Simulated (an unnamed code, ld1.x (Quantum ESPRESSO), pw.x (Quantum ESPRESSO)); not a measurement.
## From atom to crystal: RRKJ potential for lanthanum (La)

lanthanum (La), norm-conserving RRKJ (Kleinman–Bylander form), made with ld1.x (Quantum ESPRESSO) 7.5 (LDA (PW92), scalar-relativistic). Core [Xe], reference 4f0 5d1 6s2 6p0. Waves: 6p (bound, empty): rc 4.20 bohr; 5d (bound): rc 3.10 bohr; 4f (bound, empty): rc 1.60 bohr; 6s (bound): rc 3.55 bohr. Local part: the s channel. Core correction: none. rho0 = 0.005.

Atomic tests: cutoffs needed: 10 Ry and 12 Ry (the cutoffs (Ry, on a coarse ladder) from which the occupation-weighted sum of valence levels, in a spherical-Bessel basis at the reference potential, stays within 10 and 1 mRy of its value at 400 Ry) The cutoffs count occupied waves only; the empty 4f level needs 80 Ry at the loose tolerance.; ghost test: no extra level below or beside the all-electron valence levels (p, d, f, s tested) (spherical-Bessel basis up to 400 Ry, 20 bohr box); largest excitation error: +157 meV (all-electron minus pseudo) for 4f0 5d0 6s2 6p1, out of 7 test configurations.

Crystal test: bcc La in pw.x 7.5, no spin, 11³ k-points, Fermi–Dirac smearing 0.01 Ry, cutoffs 35/140 Ry. The reference is all-electron LAPW (unnamed code) with the same functional, mesh and smearing; V0 and B0 come from Birch–Murnaghan fits to the pressures at five volumes. Errors are pseudo minus all-electron; Δ is the rms difference of the E(V) curves that follow from these fits, minima aligned, over ±6 % about the mean V0. Mesh and smearing are coarse, so the numbers serve the comparison and aren't converged zero-temperature values; the lattice is a test structure that the element need not adopt.

All-electron: a0 = 4.054 Å (V0 = 33.31 Å³/atom), B0 = 29.0 GPa.

Question: How far does the potential miss the all-electron equation of state?

Answer: mean pressure error (GPa): -0.87; a0 (Å): 4.009; a0 error (%): -1.10; B0 error (%): -6.5; Δ (meV/atom): 6.7. The largest radius (4.20 bohr) exceeds half the bond length (3.32 bohr), so the spheres overlap, which is one possible source of error among others. This is a poor potential for the solid.

```
V (Å³/atom)  P all-electron (GPa)  P pseudo (GPa)
     31.685                  1.53            0.46
     32.519                  0.71           -0.25
     33.353                 -0.04           -0.90
     34.187                 -0.73           -1.50
     35.021                 -1.37           -2.06
```

Question: At the middle volume, how do free energy and pressure move when the wave cutoff is lowered (ecutrho kept at four times it)?

Answer:

```tsv
cutoff (Ry)	shift of F (meV/atom)	shift of P (GPa)
16	+9.9	+0.26
21	+8.2	+0.23
28	+5.5	+0.16
```

Input at the middle volume:

```
&control
  calculation='scf', prefix='x', pseudo_dir='./', outdir='./tmp', tstress=.true., disk_io='none'
/
&system
  ibrav=0, nat=1, ntyp=1, ecutwfc=35, ecutrho=140, nbnd=8,
  occupations='smearing', smearing='fd', degauss=0.01
/
&electrons
  conv_thr=1e-09, mixing_beta=0.4, electron_maxstep=70
/
ATOMIC_SPECIES
La 1.0 La.UPF
CELL_PARAMETERS angstrom
  -2.02779931 2.02779931 2.02779931
  2.02779931 -2.02779931 2.02779931
  2.02779931 2.02779931 -2.02779931
ATOMIC_POSITIONS crystal
La 0.0000 0.0000 0.0000
K_POINTS automatic
11 11 11 0 0 0
```

```bash
pw.x < La.scf.in > La.scf.out
```

Lines of the output:

```
Message from routine setup:
     using ibrav=0 with symmetry is DISCOURAGED, use correct ibrav instead
     lattice parameter (alat)  =       6.6372  a.u.
     unit-cell volume          =     225.0772 (a.u.)^3
     number of electrons       =         3.00
     number of Kohn-Sham states=            8
     kinetic-energy cutoff     =      35.0000  Ry
     charge density cutoff     =     140.0000  Ry
     scf convergence threshold =      1.0E-09
     Exchange-correlation= PW
     number of k points=    56  Fermi-Dirac smearing, width (Ry)=  0.0100
     iteration #  1     ecut=    35.00 Ry     beta= 0.40
     total energy              =      -2.99630244 Ry
     estimated scf accuracy    <       0.00090228 Ry
     iteration #  2     ecut=    35.00 Ry     beta= 0.40
     total energy              =      -2.99656198 Ry
     estimated scf accuracy    <       0.00032095 Ry
     iteration #  3     ecut=    35.00 Ry     beta= 0.40
     total energy              =      -2.99657533 Ry
     estimated scf accuracy    <       0.00000233 Ry
     iteration #  4     ecut=    35.00 Ry     beta= 0.40
     c_bands:  1 eigenvalues not converged
     total energy              =      -2.99657680 Ry
     estimated scf accuracy    <       0.00000001 Ry
     iteration #  5     ecut=    35.00 Ry     beta= 0.40
     c_bands:  1 eigenvalues not converged
     the Fermi energy is     5.0608 ev
!    total energy              =      -2.99657684 Ry
     estimated scf accuracy    <          8.9E-10 Ry
     smearing contrib. (-TS)   =      -0.00829186 Ry
     The total energy is F=E-TS. E is the sum of the following terms:
     one-electron contribution =       2.57654929 Ry
     hartree contribution      =       0.00192092 Ry
     xc contribution           =      -1.29310870 Ry
     ewald contribution        =      -4.27364650 Ry
     convergence has been achieved in   5 iterations
          total   stress  (Ry/bohr**3)                   (kbar)     P=       -9.00
     Message from routine punch:
     Nothing written, as per user request (disk_io='none')
```

The run at the middle volume (56 k-points, 5 iterations) took about 2.5 s on one core of a shared host (Neoverse-V2, 96 threads, 742 GiB, load 42).
